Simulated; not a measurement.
# AlInAs2: the cost of one run

Program: an electronic-structure code. PAW datasets, plane waves, zero pressure. Note: simulated data, non-magnetic, for a generated structure that need not be the stable one.

### 1 The structure to begin with

This is the cell as the run starts from it, not yet at rest; its lengths are not the crystal's.

The symmetry is I-42d (No. 122, tetragonal); conventional cell a = 5.684 Å, c = 11.368 Å, 22.96 Å³ an atom. Near Al stand 4 As at 2.46 Å; near As stand 2 Al at 2.46 Å and 2 In at 2.46 Å; near In stand 4 As at 2.46 Å.

The structure in full:

```cif
data_structure
_symmetry_space_group_name_H-M 'P 1'
_symmetry_Int_Tables_number 1
_cell_length_a 6.9617
_cell_length_b 6.9617
_cell_length_c 6.9617
_cell_angle_alpha 131.810
_cell_angle_beta 131.810
_cell_angle_gamma 70.529
_cell_volume 183.66
loop_
_atom_site_label
_atom_site_type_symbol
_atom_site_fract_x
_atom_site_fract_y
_atom_site_fract_z
_atom_site_occupancy
Al1 Al 0.00000 0.00000 0.00000 1
As1 As 0.37500 0.37500 0.50000 1
Al2 Al 0.75000 0.25000 0.50000 1
As2 As 0.12500 0.62500 0.00000 1
In1 In 0.50000 0.50000 0.00000 1
As3 As 0.87500 0.87500 0.50000 1
In2 In 0.25000 0.75000 0.50000 1
As4 As 0.62500 0.12500 0.00000 1
```

### 2 Relaxation with PBE

Contents of input.yaml:

```yaml
crystal:
  lattice:
    - [-2.8421221701, 2.8421221701, 5.6842443403]
    - [2.8421221701, -2.8421221701, 5.6842443403]
    - [2.8421221701, 2.8421221701, -5.6842443403]
  atoms:
    - { symbol: Al, position: [0.0, 0.0, 0.0] }
    - { symbol: As, position: [0.375, 0.375, 0.5] }
    - { symbol: Al, position: [0.75, 0.25, 0.5] }
    - { symbol: As, position: [0.125, 0.625, 0.0] }
    - { symbol: In, position: [0.5, 0.5, 0.0] }
    - { symbol: As, position: [0.875, 0.875, 0.5] }
    - { symbol: In, position: [0.25, 0.75, 0.5] }
    - { symbol: As, position: [0.625, 0.125, 0.0] }
kpoints:
  mp_grid: { grid: [6, 6, 6] }
hamiltonian:
  xc: pbe
scf:
  occupations: { method: fermi_dirac, width: 0.02 }
relax:
  f_tol: 0.005
  cell: {}
```

On the command line:

```console
dft run input.yaml --threads 2 --pin off --max-ram 29491MiB --backend cpu --events-out ev --progress --plain --runs-dir out
```

Q: Estimate wall time and peak memory on 2 threads of AMD EPYC 7R13 (Zen 3), shared host.

About 50 s, with a peak of 0.79 GiB.
